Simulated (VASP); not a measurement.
# MgTe in VASP: relaxing the cell with several functionals, part 2 of 2

The system is MgTe built on the rocksalt prototype, a generated structure that needn't be the ground state.

VASP 6.6.1, plane waves, PAW. Earlier steps stand in the parts before.

## (4) Relaxing with LDA

File INCAR:

```
ENCUT = 600.000000
SIGMA = 0.020000
EDIFF = 1.00e-07
EDIFFG = -5.00e-03
GGA = CA
PREC = Accurate
IBRION = 2
ISIF = 3
ISMEAR = -1
NBANDS = 11
NELM = 120
NSW = 40
LASPH = .TRUE.
LCHARG = .FALSE.
LWAVE = .FALSE.
LREAL = .FALSE.
```

File KPOINTS:

```
KPOINTS created by Atomic Simulation Environment
0
Gamma
6 6 6
0 0 0
```

File POSCAR:

```
Mg Te
 1.0000000000000000
    -0.0000000000000000    2.9879090732892584    2.9879090732892584
     2.9879090732892584   -0.0000000000000000    2.9879090732892584
     2.9879090732892584    2.9879090732892584    0.0000000000000000
 Mg  Te
   1   1
Cartesian
  0.0000000000000000  0.0000000000000000  0.0000000000000000
  2.9879090732892584  2.9879090732892584  2.9879090732892584
```

The run uses the recommended LDA PAW datasets (8 valence electrons a neutral cell).

The run is started by

```
$ mpirun -np 1 vasp_std
```

The first run moved the cell so far that it was started again from its end, on a fresh basis. The second run's POSCAR:

```
Mg Te
 1.0000000000000000
     0.0000000000000000    2.9214677494690466    2.9214677494690466
     2.9214677494690466   -0.0000000000000000    2.9214677494690466
     2.9214677494690466    2.9214677494690466    0.0000000000000000
 Mg  Te
   1   1
Cartesian
  0.0000000000000000  0.0000000000000000  0.0000000000000000
  2.9214677494690466  2.9214677494690466  2.9214677494690466
```

The files below are the second run's.

Printed to the terminal (iteration lines stand in OSZICAR):

```text
POSCAR found type information on POSCAR MgTe
 POSCAR found :  2 types and       2 ions
 LDA part: xc-table for (Slater(with rela. corr.)+CA(PZ))
 , standard interpolation
 POSCAR, INCAR and KPOINTS ok, starting setup
 FFT: planning ... GRIDC
 FFT: planning ... GRID_SOFT
 FFT: planning ... GRID
 WAVECAR not read
 WARNING: random wavefunctions but no delay for mixing, default for NELMDL
 entering main loop
 curvature:   0.00 expect dE= 0.000E+00 dE for cont linesearch  0.000E+00
 search vector abs. value=  0.686E-06
 reached required accuracy - stopping structural energy minimisation
```

OSZICAR:

```text
N       E                     dE             d eps       ncg     rms          rms(c)
DAV:   1     0.215359921686E+02    0.21536E+02   -0.34627E+03   352   0.636E+02
DAV:   2    -0.621428937815E+01   -0.27750E+02   -0.26568E+02   433   0.880E+01
DAV:   3    -0.753828333408E+01   -0.13240E+01   -0.13218E+01   454   0.203E+01
DAV:   4    -0.754951340871E+01   -0.11230E-01   -0.11229E-01   425   0.227E+00
DAV:   5    -0.754972255176E+01   -0.20914E-03   -0.20914E-03   408   0.301E-01    0.347E+00
DAV:   6    -0.736770536769E+01    0.18202E+00   -0.25443E-01   376   0.178E+00    0.228E+00
DAV:   7    -0.732397982903E+01    0.43726E-01   -0.17409E-01   391   0.151E+00    0.820E-01
DAV:   8    -0.732199831009E+01    0.19815E-02   -0.75812E-03   388   0.444E-01    0.266E-01
DAV:   9    -0.732193705368E+01    0.61256E-04   -0.37723E-04   403   0.109E-01    0.772E-02
DAV:  10    -0.732193239727E+01    0.46564E-05   -0.20778E-05   391   0.238E-02    0.367E-02
DAV:  11    -0.732193150928E+01    0.88799E-06   -0.54426E-06   397   0.950E-03    0.185E-02
DAV:  12    -0.732193144176E+01    0.67517E-07   -0.16643E-07   362   0.241E-03
   1 F= -.73219314E+01 E0= -.73219308E+01  d E =-.732193E+01
```

Parts of OUTCAR:

```text
k-points           NKPTS =     16   k-points in BZ     NKDIM =     16   number of bands    NBANDS=     11

   NELECT =       8.0000    total number of electrons

   dimension x,y,z NGX =    36 NGY =   36 NGZ =   36
   dimension x,y,z NGXF=    72 NGYF=   72 NGZF=   72

  energy-cutoff  :      600.00
  volume of cell :       49.87
      direct lattice vectors                 reciprocal lattice vectors
     0.000000000  2.921467749  2.921467749    -0.171146849  0.171146849  0.171146849
     2.921467749  0.000000000  2.921467749     0.171146849 -0.171146849  0.171146849
     2.921467749  2.921467749  0.000000000     0.171146849  0.171146849 -0.171146849

 k-points in reciprocal lattice and weights: KPOINTS created by Atomic Simulation Env
   0.00000000  0.00000000  0.00000000       0.005
   0.16666667  0.00000000  0.00000000       0.037
   0.33333333  0.00000000  0.00000000       0.037
   0.50000000  0.00000000  0.00000000       0.019
   0.16666667  0.16666667  0.00000000       0.028
   0.33333333  0.16666667  0.00000000       0.111
   0.50000000  0.16666667  0.00000000       0.111
  -0.33333333  0.16666667  0.00000000       0.111
[... 8 more k-points ...]

 E-fermi :   5.1326

 k-point     1 :       0.0000    0.0000    0.0000
  band No.  band energies     occupation
      1      -6.8080      2.00000
      2       4.9495      1.99979
      3       4.9495      1.99979
      4       4.9495      1.99979
      5       7.3210      0.00000
      6      10.8924      0.00000
      7      10.8924      0.00000
      8      10.8924      0.00000
      9      13.2209      0.00000
     10      13.2209      0.00000
     11      13.3652      0.00000

 k-point     2 :       0.1667    0.0000    0.0000
  band No.  band energies     occupation
      1      -6.5624      2.00000
      2       3.0481      2.00000
      3       4.7820      2.00000
      4       4.7820      2.00000
      5       8.4090      0.00000
      6      10.9215      0.00000
      7      10.9215      0.00000
      8      10.9424      0.00000
      9      11.9404      0.00000
     10      11.9404      0.00000
     11      12.6947      0.00000

 k-point     3 :       0.3333    0.0000    0.0000
  band No.  band energies     occupation
      1      -5.9543      2.00000
      2       0.7858      2.00000
      3       4.5041      2.00000
      4       4.5041      2.00000
      5       8.2705      0.00000
      6       9.7816      0.00000
      7       9.7816      0.00000
      8      11.4691      0.00000
      9      13.4329      0.00000
     10      13.7260      0.00000
     11      13.7260      0.00000

 k-point     4 :       0.5000    0.0000    0.0000
  band No.  band energies     occupation
      1      -5.5488      2.00000
      2      -0.2109      2.00000
      3       4.3860      2.00000
      4       4.3860      2.00000
      5       8.1030      0.00000
      6       9.3503      0.00000
      7       9.3503      0.00000
      8      11.0905      0.00000
      9      15.5298      0.00000
     10      16.1504      0.00000
     11      16.1504      0.00000

 k-point     5 :       0.1667    0.1667    0.0000
  band No.  band energies     occupation
      1      -6.4818      2.00000
      2       3.2371      2.00000
      3       4.2868      2.00000
      4       4.2868      2.00000
      5       8.7735      0.00000
      6       9.5701      0.00000
      7      10.3335      0.00000
      8      12.0760      0.00000
      9      12.0760      0.00000
     10      13.6042      0.00000
     11      14.1522      0.00000

 k-point     6 :       0.3333    0.1667    0.0000
  band No.  band energies     occupation
      1      -5.9915      2.00000
      2       1.5095      2.00000
      3       3.8252      2.00000
      4       3.9064      2.00000
      5       7.9974      0.00000
      6       9.6974      0.00000
      7      10.7618      0.00000
      8      11.4761      0.00000
      9      13.3361      0.00000
     10      14.5905      0.00000
     11      14.7141      0.00000

[... the tables of k-points 7 to 16 left out ...]

  Total        0.0030798      0.0030798      0.0030798     -0.0000000     -0.0000000     -0.0000000
  in kB        0.0989449      0.0989449      0.0989449     -0.0000000     -0.0000000     -0.0000000
  external PRESSURE =       0.0989449 kB  Pullay stress =       0.0000000 kB

 POSITION                                       TOTAL-FORCE (eV/Angst)
 -----------------------------------------------------------------------------------
      0.00000      0.00000      0.00000        -0.000000     -0.000000     -0.000000
      2.92147      2.92147      2.92147         0.000000      0.000000      0.000000
 -----------------------------------------------------------------------------------
    total drift:                                0.000000      0.000000      0.000000

  FREE ENERGIE OF THE ION-ELECTRON SYSTEM (eV)
  ---------------------------------------------------
  free  energy   TOTEN  =        -7.3219314418 eV

  energy  without entropy=       -7.3219302397  energy(sigma->0) =       -7.32193084
```

CONTCAR

```
Mg Te
   1.00000000000000
     0.0000000000000000    2.9214677494690466    2.9214677494690466
     2.9214677494690466    0.0000000000000000    2.9214677494690466
     2.9214677494690466    2.9214677494690466    0.0000000000000000
  Mg              Te
     1     1
Direct
     0.0000000000000000    0.0000000000000000    0.0000000000000000
     0.5000000000000000    0.5000000000000000    0.5000000000000000

  0.00000000E+00  0.00000000E+00  0.00000000E+00
  0.00000000E+00  0.00000000E+00  0.00000000E+00
```

Wall time 11 s (1 MPI rank of Intel Xeon Platinum 8488C, shared host); peak memory 0.17 GiB.

|  | before | after | change |
| --- | --- | --- | --- |
| a (Å) | 5.976 | 5.843 | -2.22 % |
| volume (Å³/atom) | 26.675 | 24.935 | -6.52 % |
| shortest distance (Å) | 2.988 | 2.921 | -2.22 % |
| space group | Fm-3m | Fm-3m | same |

## (5) What came out

The summary covers parts 1 to 2.

| level | a (Å) | volume (Å³/atom) | space group |
| --- | --- | --- | --- |
| PBE | 5.972 | 26.625 | Fm-3m |
| PBEsol | 5.908 | 25.776 | Fm-3m |
| LDA | 5.843 | 24.935 | Fm-3m |

**Reading.** The PBE run changed the volume by +8.1 % from its own start of 24.62 Å³/atom. LDA gives the smallest cell and PBE the largest, 6.8 % apart in volume. LDA's volume lies 6.3 % below PBE's.
